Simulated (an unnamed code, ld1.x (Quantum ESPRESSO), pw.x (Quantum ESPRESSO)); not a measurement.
**From atom to crystal: TM potential for Ir**

ld1.x (Quantum ESPRESSO) 7.5 input, shortened:

```
&input
   title='Ir', zed=77., rel=1, dft='PBESOL', iswitch=3,
   config='[Xe] 4f14 5d7 6s2 6p0'
 /
 &inputp
   pseudotype=2, tm=.true., lloc=1,
   nlcc=.true., new_core_ps=.true., rcore=1.45
 /
3
6S  1  0   2.00   0.00  2.90  2.90  0.0
5D  3  2   7.00   0.00  1.96  1.96  0.0
6P  2  1   0.00   0.00  4.26  4.26  0.0
 &test
   configts(1)='5d7 6s2 6p0'
 /
```

Crystal test: bcc Ir in pw.x 7.5, no spin, 15³ k-points, Fermi–Dirac smearing 0.01 Ry, cutoffs 55/220 Ry. The reference is all-electron LAPW (unnamed code) with the same functional, mesh and smearing; V0 and B0 come from Birch–Murnaghan fits to the pressures at five volumes. Errors are pseudo minus all-electron; Δ is the rms difference of the E(V) curves that follow from these fits, minima aligned, over ±6 % about the mean V0. Mesh and smearing are coarse, so the numbers serve the comparison and aren't converged zero-temperature values; the lattice is a test structure that the element need not adopt.

| V (Å³/atom) | P all-electron (GPa) | P pseudo (GPa) |
| --- | --- | --- |
| 13.847 | 20.24 | 14.97 |
| 14.212 | 9.56 | 2.35 |
| 14.576 | 0.36 | -8.18 |
| 14.940 | -7.55 | -16.96 |
| 15.305 | -14.36 | -24.28 |

All-electron: a0 = 3.079 Å (V0 = 14.59 Å³/atom), B0 = 339.1 GPa.

Pseudopotential: mean pressure error (GPa): -8.07; a0 (Å): 3.057; a0 error (%): -0.70; B0 error (%): +28.2; Δ (meV/atom): 24.9. The largest radius (4.26 bohr) exceeds half the bond length (2.52 bohr), so the spheres overlap, which is one possible source of error among others. This is a poor potential for the solid. Atomic configuration tests: 1 of 7 tests not solved or not reliable.

Q: At the middle volume, how do free energy and pressure move when the wave cutoff is lowered (ecutrho kept at four times it)?

A:

| cutoff (Ry) | shift of F (meV/atom) | shift of P (GPa) |
| --- | --- | --- |
| 25 | +3917.8 | -172.79 |
| 33 | +413.9 | -30.42 |
| 44 | +5.4 | -0.82 |

The run at the middle volume (120 k-points, 5 iterations) took about 7.4 s on one core of a shared host (Neoverse-V1, 32 threads, 247 GiB, load 23).
